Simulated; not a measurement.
# armchair WS2 nanoribbon (N = 5, bare edges): bands by functional and under strain

Aim: is the armchair WS2 nanoribbon (N = 5, bare edges) a metal or a semiconductor?

Calculated with an electronic-structure code; DFT PBE, plane waves, PAW; relaxation of a wire's period, in the first sound run; inputs show where later runs differ.

## Step 1: The structure

The cell holds 15 atoms: 5 W and 10 S. Its edges and angles: a = 13.360 Å, b = 10.140 Å, c = 5.508 Å, α = 90.0°, β = 90.0°, γ = 90.0°. Vacuum lies along a and b. The structure's axis is c.

## Step 2: Relaxation of atoms and period

Band widths follow the bond lengths, so the wire is relaxed first. The atoms and the third cell vector are free; the box across stays fixed as vacuum. Moments are seeded so that a magnetic state can form if it lies lower. A Fermi-Dirac smearing is set since the result may be a metal. The pressure printed is a third of the stress's trace over the whole box, vacuum included; only the stress along the axis is relaxed.

The input, input.yaml:

```yaml
crystal:
  lattice:
    - [13.36, 0.0, 0.0]
    - [0.0, 10.14, 0.0]
    - [0.0, 0.0, 5.5079215681]
  atoms:
    - { symbol: W, position: [0.261976048, 0.5, 0.0], spin: 0.3 }
    - { symbol: W, position: [0.5, 0.5, 0.0] }
    - { symbol: W, position: [0.738023952, 0.5, 0.0], spin: 0.3 }
    - { symbol: S, position: [0.261976048, 0.654832347, 0.333333333] }
    - { symbol: S, position: [0.261976048, 0.345167653, 0.333333333] }
    - { symbol: S, position: [0.5, 0.654832347, 0.333333333] }
    - { symbol: S, position: [0.5, 0.345167653, 0.333333333] }
    - { symbol: S, position: [0.738023952, 0.654832347, 0.333333333] }
    - { symbol: S, position: [0.738023952, 0.345167653, 0.333333333] }
    - { symbol: W, position: [0.380988024, 0.5, 0.5] }
    - { symbol: W, position: [0.619011976, 0.5, 0.5] }
    - { symbol: S, position: [0.380988024, 0.654832347, 0.833333333] }
    - { symbol: S, position: [0.380988024, 0.345167653, 0.833333333] }
    - { symbol: S, position: [0.619011976, 0.654832347, 0.833333333] }
    - { symbol: S, position: [0.619011976, 0.345167653, 0.833333333] }
magnetization:
  spin_polarized: true
kpoints:
  mp_grid: { grid: [1, 1, 15] }
scf:
  occupations: { method: fermi_dirac, width: 0.05 }
hamiltonian:
  xc: pbe
relax:
  cell: { fix: [a, b, alpha, beta, gamma] }
  max_steps: 60
```

Started as:

```console
$ dft run input.yaml --threads 8 --pin off --max-ram 16384MiB --backend cpu --events-out ev --progress --plain --runs-dir out
```

Numbers of over 12 decimals in the logs are rounded to 6 here.

Log:

```text
Engine: dft, aarch64-unknown-linux-gnu
Pseudopotentials: kind: paw
Pseudopotential: W, paw, valence charge 14, recommended cutoff 420 eV (normal), W.paw
Pseudopotential: S, paw, valence charge 6, recommended cutoff 420 eV (normal), S.paw
Functional definition: PBE
  parameter kappa = 0.804
  parameter beta = 0.066725
  exchange = pbe_x(kappa = kappa, mu = beta*pi^2/3)
  correlation = pbe_c(beta = beta)
Crystal: 15 atoms, lattice volume = 746.160 Å³
Basis set: ecut = 420 eV, 14575 PW (Γ), exchange–correlation on 180×144×80 points (8 copies of the dense FFT grid, shifted against one another)
Bands: 81, of which v1, the nominal top of the filled ones, is band 65 counted from 1 (64 counted from 0)
Symmetry: 4 space group operations
Space group: Pmm2 (ITA 25), of the structure as read, at distance tolerance 9.1e-5 Å
Magnetic group: BNS 25.57 (UNI 155), of the structure as read, at distance tolerance 9.1e-5 Å
k-points: 8 of 15 (time reversal used)
Non-local potential: W, projectors of the file, l = 0: 3, l = 1: 2, l = 2: 2, l = 3: 1
Non-local potential: S, projectors of the file, l = 0: 2, l = 1: 2, l = 2: 2
PAW form: soft (Blöchl's): semilocal exchange-correlation on the pseudo side does not see the compensation charge
PAW one-centre angular grid: W, 590 points (default); XC on 64 Gauss nodes
PAW one-centre angular grid: S, 110 points (default); XC on 64 Gauss nodes
Initial density: superposition of atomic densities (neutral atoms: chi_scale 0, normalization atom)
Starting moments: Σ|m| = 0.6 μB on 2 of 15 sites
Initial wavefunctions: pseudopotential atomic-orbital guess
Functional: x = pbe(κ = 0.804, μ = 0.219515), c = pbe(β = 0.066725)
SCF iter   1: F=—  HF=-60952.001228 eV  |F-HF|=—  |Δ(HF+E_count)|=         —  Δρ=1.78e-2 (↑1.78e-2 ↓1.69e-2)  dr2=1.87e1  dr2_m=1.18e-2  M=0.021 μB ∫|m|=0.499 μB  β_m=0.30  ethr=3.10e-3  ⟨swp⟩=8.4  Hψ=5878  notcnv=0
Mixer restart at iter 1: flushing history
preconditioner: auto → Resta (q_TF=auto, 2.039 Å⁻¹)  ε∞=3.7  [insulator: Δε(μ)=0.323 eV  Ē_g=7.895 eV  σ=0.050 eV  W_gap=0.92  n_scr=108 (ndim 8)  ℏωp=12.9 eV  f_vac=0.523  D(μ)=0.46/eV (n_scr^D=0)  ε∞_Penn≈3.7  vacuum switching on, ρ_ref=4.5e-3 e/Å³]
spin=Collinear: Resta preconditioning applied to the charge; magnetization (m = ρ↑ − ρ↓) channel mixes plain (no charge-response kernel on spin).
SCF iter   2: F=—  HF=-60948.589892 eV  |F-HF|=—  |Δ(HF+E_count)|=    3.41e0  Δρ=1.01e-2 (↑1.01e-2 ↓1.00e-2)  dr2=4.88e0  dr2_m=5.21e-3  M=0.059 μB ∫|m|=0.475 μB  β_m=0.43  ethr=3.10e-3  ⟨swp⟩=3.0  Hψ=2438  notcnv=0  defer=48
SCF iter   3: F=—  HF=-60947.451533 eV  |F-HF|=—  |Δ(HF+E_count)|=    1.14e0  Δρ=4.33e-3 (↑4.06e-3 ↓4.33e-3)  dr2=6.00e-1  dr2_m=1.22e-3  M=0.134 μB ∫|m|=0.419 μB  β_m=0.61  ethr=3.10e-3  ⟨swp⟩=2.4  Hψ=2053  notcnv=0  defer=48
SCF iter   4: F=—  HF=-60947.588107 eV  |F-HF|=—  |Δ(HF+E_count)|=   1.37e-1  Δρ=1.64e-3 (↑1.64e-3 ↓1.55e-3)  dr2=2.24e-1  dr2_m=3.84e-4  M=0.119 μB ∫|m|=0.362 μB  β_m=0.56  ethr=4.61e-4  ⟨swp⟩=3.0  Hψ=2387  notcnv=0  defer=52
SCF iter   5: F=—  HF=-60947.574028 eV  |F-HF|=—  |Δ(HF+E_count)|=         —  Δρ=9.69e-4 (↑8.94e-4 ↓9.69e-4)  dr2=4.79e-2  dr2_m=1.02e-3  M=0.088 μB ∫|m|=0.267 μB  β_m=0.56  ethr=1.72e-4  ⟨swp⟩=3.0  Hψ=2095  notcnv=0  defer=55
SCF iter   6: F=—  HF=-60947.572861 eV  |F-HF|=—  |Δ(HF+E_count)|=   1.17e-3  Δρ=3.62e-4 (↑3.50e-4 ↓3.62e-4)  dr2=5.21e-3  dr2_m=3.09e-4  M=0.081 μB ∫|m|=0.232 μB  β_m=0.58  ethr=3.68e-5  ⟨swp⟩=2.0  Hψ=2016  notcnv=0  defer=55
SCF iter   7: F=—  HF=-60947.573387 eV  |F-HF|=—  |Δ(HF+E_count)|=   5.25e-4  Δρ=2.55e-4 (↑2.45e-4 ↓2.55e-4)  dr2=2.38e-3  dr2_m=1.88e-4  M=0.073 μB ∫|m|=0.207 μB  β_m=0.67  ethr=4.01e-6  ⟨swp⟩=2.0  Hψ=1818  notcnv=0  defer=55
SCF iter   8: F=—  HF=-60947.573810 eV  |F-HF|=—  |Δ(HF+E_count)|=   4.23e-4  Δρ=1.38e-4 (↑1.38e-4 ↓1.32e-4)  dr2=7.89e-4  dr2_m=5.77e-5  M=0.062 μB ∫|m|=0.167 μB  β_m=0.59  ethr=1.83e-6  ⟨swp⟩=2.0  Hψ=1854  notcnv=0  defer=56
SCF iter   9: F=—  HF=-60947.573804 eV  |F-HF|=—  |Δ(HF+E_count)|=   5.78e-6  Δρ=1.07e-4 (↑1.07e-4 ↓6.21e-5)  dr2=1.69e-4  dr2_m=3.72e-5  M=0.055 μB ∫|m|=0.150 μB  β_m=0.62  ethr=6.07e-7  ⟨swp⟩=2.0  Hψ=1821  notcnv=0  defer=55
SCF iter  10: F=—  HF=-60947.573869 eV  |F-HF|=—  |Δ(HF+E_count)|=   6.48e-5  Δρ=6.25e-5 (↑5.61e-5 ↓6.25e-5)  dr2=7.18e-6  dr2_m=2.33e-5  M=0.048 μB ∫|m|=0.127 μB  β_m=0.81  ethr=1.30e-7  ⟨swp⟩=2.1  Hψ=1896  notcnv=0  defer=55
SCF iter  11: F=—  HF=-60947.573950 eV  |F-HF|=—  |Δ(HF+E_count)|=   8.06e-5  Δρ=4.80e-5 (↑4.80e-5 ↓4.26e-5)  dr2=2.50e-6  dr2_m=1.37e-5  M=0.038 μB ∫|m|=0.100 μB  β_m=0.74  ethr=5.52e-9  ⟨swp⟩=3.1  Hψ=2905  notcnv=0  defer=55
SCF iter  12: F=—  HF=-60947.574032 eV  |F-HF|=—  |Δ(HF+E_count)|=   8.29e-5  Δρ=2.99e-5 (↑2.99e-5 ↓2.29e-5)  dr2=6.04e-6  dr2_m=4.29e-6  M=0.022 μB ∫|m|=0.057 μB  β_m=0.85  ethr=1.92e-9  ⟨swp⟩=4.0  Hψ=3536  notcnv=0  defer=55
SCF iter  13: F=—  HF=-60947.574066 eV  |F-HF|=—  |Δ(HF+E_count)|=   3.37e-5  Δρ=1.26e-5 (↑1.15e-5 ↓1.26e-5)  dr2=2.65e-6  dr2_m=7.34e-7  M=0.009 μB ∫|m|=0.023 μB  β_m=0.91  ethr=1.92e-9  ⟨swp⟩=4.0  Hψ=3476  notcnv=0  defer=55
SCF iter  14: F=—  HF=-60947.574073 eV  |F-HF|=—  |Δ(HF+E_count)|=   6.94e-6  Δρ=5.37e-6 (↑5.05e-6 ↓5.37e-6)  dr2=7.87e-7  dr2_m=1.05e-7  M=0.003 μB ∫|m|=0.007 μB  β_m=0.90  ethr=1.92e-9  ⟨swp⟩=3.1  Hψ=2756  notcnv=0  defer=55
SCF iter  15: F=—  HF=-60947.574074 eV  |F-HF|=—  |Δ(HF+E_count)|=   7.08e-7  Δρ=3.04e-6 (↑2.46e-6 ↓3.04e-6)  dr2=2.40e-7  dr2_m=2.97e-8  M=0.001 μB ∫|m|=0.003 μB  β_m=0.85  ethr=6.06e-10  ⟨swp⟩=2.7  Hψ=2408  notcnv=0  defer=55
SCF iter  16: F=—  HF=-60947.574074 eV  |F-HF|=—  |Δ(HF+E_count)|=   1.40e-7  Δρ=1.93e-6 (↑1.61e-6 ↓1.93e-6)  dr2=1.54e-7  dr2_m=1.19e-8  M=0.001 μB ∫|m|=0.002 μB  β_m=0.80  ethr=1.84e-10  ⟨swp⟩=2.1  Hψ=2322  notcnv=0  defer=55
SCF iter  17: F=—  HF=-60947.574074 eV  |F-HF|=—  |Δ(HF+E_count)|=   4.67e-8  Δρ=1.16e-6 (↑1.16e-6 ↓8.96e-7)  dr2=4.03e-8  dr2_m=4.09e-9  M=0.000 μB ∫|m|=0.001 μB  β_m=0.77  ethr=1.19e-10  ⟨swp⟩=2.1  Hψ=2296  notcnv=0  defer=55
SCF iter  18: F=—  HF=-60947.574074 eV  |F-HF|=—  |Δ(HF+E_count)|=   8.33e-9  Δρ=7.68e-7 (↑7.68e-7 ↓6.75e-7)  dr2=2.10e-8  dr2_m=2.28e-9  M=0.000 μB ∫|m|=0.000 μB  β_m=0.76  ethr=3.10e-11  ⟨swp⟩=2.0  Hψ=1840  notcnv=0  defer=55
SCF iter  19: F=—  HF=-60947.574074 eV  |F-HF|=—  |Δ(HF+E_count)|=   4.88e-9  Δρ=5.47e-7 (↑4.69e-7 ↓5.47e-7)  dr2=1.21e-8  dr2_m=1.06e-9  M=0.000 μB ∫|m|=0.000 μB  β_m=0.65  ethr=1.61e-11  ⟨swp⟩=2.0  Hψ=2055  notcnv=0  defer=55
[...]
Initial wavefunctions: pseudopotential atomic-orbital guess (no wavefunctions were taken with the density)
iter 1 solved again at ethr=3.84e-7 eV; its pass at ethr=3.10e-3 eV (dr2=4.99e-4 eV) is discarded
SCF iter   1: F=—  HF=-60948.900882 eV  |F-HF|=—  |Δ(HF+E_count)|=         —  Δρ=4.81e-6 (↑4.81e-6 ↓4.81e-6)  dr2=1.10e-7  dr2_m=2.33e-12  M=0.000 μB ∫|m|=0.000 μB  β_m=0.65  ethr=3.84e-7  ⟨swp⟩=3.9  Hψ=9626  notcnv=0
eigensolver tolerance schedule: the retry pair's looser diagonalisation over-reported the residual by 4527.99 of it (diagonalisation noise at 1.28 of the residual, at the tolerance the schedule requests for it); recorded, not acted on — ethr = c·dr2/N_el stays at c = 1.0e-1
preconditioner: auto → Resta (q_TF=auto, 2.042 Å⁻¹)  ε∞=4.0  [insulator: Δε(μ)=0.449 eV  Ē_g=7.445 eV  σ=0.050 eV  W_gap=0.97  n_scr=108 (ndim 8)  ℏωp=13.0 eV  f_vac=0.543  D(μ)=0.31/eV (n_scr^D=0)  ε∞_Penn≈4.0  vacuum switching on, ρ_ref=4.0e-3 e/Å³]
spin=Collinear: Resta preconditioning applied to the charge; magnetization (m = ρ↑ − ρ↓) channel mixes plain (no charge-response kernel on spin).
SCF iter   2: F=—  HF=-60948.900877 eV  |F-HF|=—  |Δ(HF+E_count)|=   4.84e-6  Δρ=1.85e-6 (↑1.85e-6 ↓1.84e-6)  dr2=3.45e-8  dr2_m=1.07e-12  M=0.000 μB ∫|m|=0.000 μB  β_m=0.57  ethr=8.48e-11  ⟨swp⟩=4.5  Hψ=3984  notcnv=0
SCF iter   3: F=—  HF=-60948.900877 eV  |F-HF|=—  |Δ(HF+E_count)|=   9.26e-9  Δρ=9.24e-7 (↑9.22e-7 ↓9.24e-7)  dr2=1.92e-8  dr2_m=5.80e-13  M=0.000 μB ∫|m|=0.000 μB  β_m=0.54  ethr=2.66e-11  ⟨swp⟩=2.0  Hψ=1856  notcnv=0
SCF iter   4: F=—  HF=-60948.900877 eV  |F-HF|=—  |Δ(HF+E_count)|=   1.78e-9  Δρ=2.85e-7 (↑2.85e-7 ↓2.79e-7)  dr2=2.73e-9  dr2_m=3.10e-13  M=0.000 μB ∫|m|=0.000 μB  β_m=0.58  ethr=1.47e-11  ⟨swp⟩=2.0  Hψ=1656  notcnv=0
SCF iter   5: F=—  HF=-60948.900877 eV  |F-HF|=—  |Δ(HF+E_count)|=   1.57e-9  Δρ=1.25e-7 (↑1.25e-7 ↓1.21e-7)  dr2=4.94e-10  dr2_m=1.50e-13  M=0.000 μB ∫|m|=0.000 μB  β_m=0.77  ethr=2.10e-12  ⟨swp⟩=2.0  Hψ=1922  notcnv=0
SCF iter   6: F=—  HF=-60948.900877 eV  |F-HF|=—  |Δ(HF+E_count)|=  2.76e-10  Δρ=1.04e-7 (↑1.04e-7 ↓1.04e-7)  dr2=9.31e-10  dr2_m=4.15e-14  M=0.000 μB ∫|m|=0.000 μB  β_m=0.59  ethr=1.00e-12  ⟨swp⟩=2.0  Hψ=1920  notcnv=0
SCF iter   7: F=-60948.900877 eV  HF=-60948.900877 eV  |F-HF|=6.55e-11  |Δ(HF+E_count)|=  1.02e-10  Δρ=3.32e-8 (↑3.09e-8 ↓3.32e-8)  dr2=6.85e-11  dr2_m=2.34e-14  M=0.000 μB ∫|m|=0.000 μB  ethr=1.00e-12  ⟨swp⟩=4.0  Hψ=4800  notcnv=0
the starting moments were not kept: the SCF closed with an absolute magnetisation of 1.1e-6 μB, where they sum to 0.6 μB in size (2 sites). That is at most 0.1 of that sum. Measured as dr2_m measures the in/out step, that magnetisation stands 4.7e-14 eV from none, at or under the dr2_threshold of 1.5e-10 eV: it is no larger than a step whose dr2_m would equal this threshold.
SCF 9 converged in 7 iterations: F = -60948.900877 eV  dr2 = 6.85e-11
relax step   9: F+E_penalty+E_count = -60948.90087735 eV  Δ(F+E_penalty+E_count) = +3.694e-4 eV  max|allowed force component| = 5.829e-3 eV/Å  Δτ_max = 0.0000 Å  P = +0.014 GPa  Ω = 739.744 Å³  fix = [a, b, alpha, beta, gamma]  reactions: a +0.002, b +0.046 GPa  stress off target by 4.51e-3 GPa on what of the cell is left free  SCF on the basis re-selected at this cell (its energy is not comparable with the rows above)  (7 SCF iters)
basis re-selected at this cell: Δ(F+E_penalty+E_count) = +3.694e-4 eV, ΔP = +0.000 GPa vs the last step (what re-selecting the basis moved, of the pressure what is left beyond the Pulay correction that the steps carried, after the strain that the cell walked since its last selection, with what the two solves' SCF thresholds leave and, on support functions, any second-order correction that the steps lacked; it is no m [...]
SCF converged after 7 iterations
Magnetization: 0.0000 μB (65.0000 up, 65.0000 down)
Absolute magnetization: 0.0000 μB (∫|ρ↑−ρ↓|, with the PAW one-centre terms)
Spin contamination: 0.0000 ħ² per cell (⟨S²⟩ above its minimum at these occupations)
Per-site moments (μB) at R_I (Å): [(1.193875778722294e-7, 0.940501), (-7.301847296421136e-8, 1.002429), (1.1938757785283212e-7, 0.940501), (-1.9166687952585715e-8, 0.940501), (-1.9166687975640942e-8, 0.940501), (8.841955071357423e-9, 1.002429), (8.84195495409774e-9, 1.002429), (-1.9166687951486915e-8, 0.940501), (-1.91666879677475e-8, 0.940501), (-8.188066440799449e-8, 0.978653), (-8.188066436196147e-8, 0.978653), (1.0488100525800475e-9, 0.978653), (1.0488100147153256e-9, 0.978653), (1.0488100580345493e-9, 0.978653), (1.0488100308176337e-9, 0.978653)]
Free energy (F): -60948.900877 eV
Harris-Foulkes:  -60948.900877 eV  (|F-HF|=6.55e-11)
Internal energy: -60948.896035 eV  (E = F + TS)
E sigma→0 (E₀):  -60948.898456 eV
Entropy (-TS):   -0.004842 eV (-0.323 meV/atom)
Fermi energy:    0.835583 eV
--- Per-component energies (eV) ---
  E_band       = -2287.589843
  E_kinetic    = 3314.071994
  E_local      = -32936.518565  (includes V_loc(G=0)·N_el)
  E_nonlocal   = 289.836990
  E_hartree    = 14889.762849
  E_xc         = -2299.384237
  E_vxc        = -2059.311959  (∫ρ·V_xc dr)
  E_paw        = -48815.640887  (= ΣΔE_a)
  E_vpaw       = -675.194083  (= ΣTr[D̂ρ^β])
  E_aug_tail   = -0.000289  (compensation charges beyond the density's cutoff)
  E_ewald      = 4608.976109
  E_smearing   = -0.004842  (= −TS)
  E_closure    = 0.000000  (closes the sum)
  Σ components = -60948.900877   (vs F -60948.900877, Δ=0.00e0)
--- Forces (eV/Å), atoms counted from 1 ---
  atom   1  W      0.00020040    -0.00000000     0.00309200
  atom   2  W      0.00000000     0.00000000    -0.00582929
  atom   3  W     -0.00020040    -0.00000000     0.00309200
  atom   4  S     -0.00038235    -0.00003534     0.00032451
  atom   5  S     -0.00038235     0.00003534     0.00032451
  atom   6  S     -0.00000000     0.00400365     0.00048867
  atom   7  S     -0.00000000    -0.00400365     0.00048867
  atom   8  S      0.00038235    -0.00003534     0.00032451
  atom   9  S      0.00038235     0.00003534     0.00032451
  atom  10  W      0.00201894     0.00000000    -0.00090737
  atom  11  W     -0.00201894     0.00000000    -0.00090737
  atom  12  S      0.00198409     0.00017558    -0.00020456
  atom  13  S      0.00198409    -0.00017558    -0.00020456
  atom  14  S     -0.00198409     0.00017558    -0.00020456
  atom  15  S     -0.00198409    -0.00017558    -0.00020456
  max |Σ_I F_I| component: 2.89e-6 eV/Å
--- Stress (GPa, compression-positive) ---
        0.002004       0.000000       0.000000
        0.000000       0.045664       0.000000
        0.000000       0.000000      -0.004511
  P = ⅓ Tr σ = 0.0144 GPa (0.144 kbar)
--- Relaxed structure (8 steps of the walk, 7 accepted, 1 SCFs on fresh bases) ---
  F+E_penalty+E_count = -60948.90087735 eV   max|allowed force component| = 5.829e-3 eV/Å   (the final SCF, on the basis selected at the relaxed cell)
  cell:  # Å, volume = 739.7444 Å³
    - [13.36, 0, 0]
    - [0, 10.14, 0]
    - [0, 0, 5.460561]
  atoms:
    - { symbol: W, position: [0.281149, 0.5, 0.034092] }
    - { symbol: W, position: [0.5, 0.5, -0.015837] }
    - { symbol: W, position: [0.718851, 0.5, 0.034092] }
    - { symbol: S, position: [0.253242, 0.657791, 0.323613] }
    - { symbol: S, position: [0.253242, 0.342209, 0.323613] }
    - { symbol: S, position: [0.5, 0.647008, 0.335636] }
    - { symbol: S, position: [0.5, 0.352992, 0.335636] }
    - { symbol: S, position: [0.746758, 0.657791, 0.323613] }
    - { symbol: S, position: [0.746758, 0.342209, 0.323613] }
    - { symbol: W, position: [0.372285, 0.5, 0.510101] }
    - { symbol: W, position: [0.627715, 0.5, 0.510101] }
    - { symbol: S, position: [0.381922, 0.661402, 0.823765] }
    - { symbol: S, position: [0.381922, 0.338598, 0.823765] }
    - { symbol: S, position: [0.618078, 0.661402, 0.823765] }
    - { symbol: S, position: [0.618078, 0.338598, 0.823765] }
```

Wall time 2.8 min (8 threads of Arm Neoverse V1, shared host); peak memory 2.7 GiB.

The steps of the relaxation:

```tsv
step	energy less that of the first step (eV)	largest force component (eV/Å)	pressure (GPa)	volume (Å³)
1	0.0000	2.4933	-1.52	746.16
2	-1.0822	0.7181	0.14	738.30
3	-1.2998	0.2397	0.22	738.06
4	-1.3238	0.1298	-0.05	739.10
5	-1.3261	0.0711	0.04	739.60
6	-1.3261	0.0912	0.02	739.35
7	-1.3270	0.0165	0.03	739.73
8	-1.3272	0.0058	0.01	739.74
9*	-1.3268	0.0058	0.01	739.74
```

Relaxation steps marked * repeat the geometry before them on a plane-wave basis chosen anew for their cell, so energy and pressure can jump there. Relaxation step 6 was tried and not accepted.

Forces are held to the 4 operations that the run works with; a distortion that breaks them can't arise in this run.

```tsv
cell as run	before	after	change
c (Å)	5.508	5.461	-0.9 %
```

The atoms that moved most (Å, along periodic axes as changes of fractional coordinates times the final cell, across vacuum about the mean position):

```tsv
atom	dx	dy	dz	length
W3	-0.256	0.000	0.186	0.317
W1	0.256	0.000	0.186	0.317
S5	-0.117	-0.030	-0.053	0.132
S4	-0.117	0.030	-0.053	0.132
S9	0.117	-0.030	-0.053	0.132
S8	0.117	0.030	-0.053	0.132
W11	0.116	0.000	0.055	0.129
W10	-0.116	0.000	0.055	0.129
```

This step gave:

```
energy at zero smearing    : -60948.8985 eV
cell length along the wire : 5.461 Å
```

The cell's length comes to 5.461 Å with no moment.

(Part 1 of 4 ends here.)

[Logs are printed without paths, hosts, clocks, repeated set-up lines and the standing remarks that a program may print on its own settings, such as how far it seeks lower states.]

[Hosts, paths, dates, database ids (printed as entryN), source tags and the programs' standing remarks are cut or masked in the printed files.]
